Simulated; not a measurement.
## Notes on NaNbS2

```yaml
crystal:
  lattice:
    - [1.68180, 2.91297, 0.00000]
    - [-1.68181, 2.91297, 0.00000]
    - [0.00000, 0.00000, 14.86918]
  atoms:
    - { symbol: S, position: [0.33330, 0.33340, 0.14100] }
    - { symbol: S, position: [0.66660, 0.66670, 0.64100] }
    - { symbol: S, position: [0.33330, 0.33340, 0.35900] }
    - { symbol: S, position: [0.66670, 0.66670, 0.85900] }
    - { symbol: Nb, position: [0.00000, 0.00000, 0.25000] }
    - { symbol: Nb, position: [0.00000, 0.00000, 0.75000] }
    - { symbol: Na, position: [0.00000, 0.00000, 0.00000] }
    - { symbol: Na, position: [0.00000, 0.00000, 0.50000] }
```

Single point with r2SCAN, no spin polarisation. Cutoff 500 eV, PAW datasets, 11×11×3 Γ-centred k mesh, fermi-dirac filling (width 0.1173 eV).

(1) Where is the largest force?

(2) What is the band gap?

(3) Is the cell too large or too small?

(4) What do density and ELF say about some of the short contacts?

(5) Is it stable against the elements?

Origin: a known structure type with other elements, at an estimated volume, so it need not be a known compound.

## Answers

(1) The largest is on S4 (and as large on other atoms): 0.49 eV/Å, components (0.00, 0.00, -0.49). It makes 50° with the line to a nearest neighbour, Nb6 at 2.53 Å.

(2) The gap is 0.82 eV, indirect (the least direct gap found is 1.47 eV).

(3) The pressure is -2.1 GPa (compression positive), so with the atoms held at these fractions the cell would first shrink. The principal stresses -8.4, 1.0, 1.0 GPa differ, so its shape would change too.

(4) S–Nb at 2.53 Å: least valence density 0.46 e/Å³ and ELF 0.29 there. S–Na at 2.86 Å: least valence density 0.09 e/Å³ and ELF 0.02 there, a closed-shell (ionic or weak) contact. Na–Na at 3.36 Å: least valence density 0.03 e/Å³ and ELF 0.03 there, so no covalent bond. These are pseudo-fields; inside the PAW spheres they differ from the all-electron ones.

(5) -1.41 eV an atom against the elements' usual phases (free molecules for gases, crystals otherwise, with no correction for O₂ or N₂), so it is bound against them; other compounds may still compete. Relaxing would lower it.

The run behind this (8 atoms in its input) took 53 s of wall time on one thread (processor not recorded). Command: `dft run input.yaml --threads 1 --pin off --max-ram 2560MiB --backend cpu --events-out ev --progress --plain --runs-dir out`. The program was a development build.
